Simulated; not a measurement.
## Relaxing YbH$_{2}$ in the CdI2 type

First guess:

```yaml
crystal:
  lattice:
    - [3.31006, 0.00000, 0.00000]
    - [-1.65503, 2.86660, 0.00000]
    - [0.00000, 0.00000, 5.29609]
  atoms:
    - { symbol: Yb, position: [0.00000, 0.00000, 0.00000] }
    - { symbol: H, position: [0.33333, 0.66667, 0.25000] }
    - { symbol: H, position: [0.66667, 0.33333, 0.75000] }
```

Method: DFT, PBE, PAW with the program's default frozen-core files, scalar-relativistic.

Cell and atoms relax within the symmetry of the start on a 11×11×6 k mesh with 0.05 eV Fermi–Dirac smearing.

The start is built from a prototype, known or not as a phase of this compound; the cutoff is 420 eV.

Semilocal functionals without a Hubbard term describe localised f shells poorly; where the shell is localised, the real material differs.

No spin–orbit coupling, which matters for the heavy atoms here.

Problem. What is the pressure of the first guess?

Solution. 0.71 GPa.

Problem. What does it relax to?

Solution. a = 3.571 Å, b = 3.571 Å, c = 3.932 Å, α = 90.00°, β = 90.00°, γ = 120.00° (conventional cell), 14.48 Å³ per atom:
```cif
data_structure
_symmetry_space_group_name_H-M 'P-3m1'
_symmetry_Int_Tables_number 164
_cell_length_a 3.5711
_cell_length_b 3.5711
_cell_length_c 3.9322
_cell_angle_alpha 90.000
_cell_angle_beta 90.000
_cell_angle_gamma 120.000
_cell_volume 43.43
loop_
_atom_site_label
_atom_site_type_symbol
_atom_site_symmetry_multiplicity
_atom_site_Wyckoff_symbol
_atom_site_fract_x
_atom_site_fract_y
_atom_site_fract_z
_atom_site_occupancy
Yb1 Yb 1 a 0.00000 0.00000 0.00000 1
H1 H 2 d 0.33333 0.66667 0.23020 1
```

Problem. How much energy does the relaxation release?

Solution. 153 meV/atom.

Run time: the run behind this (3 atoms in its input) needed 33 s on one thread (processor not recorded). The program was a development build.
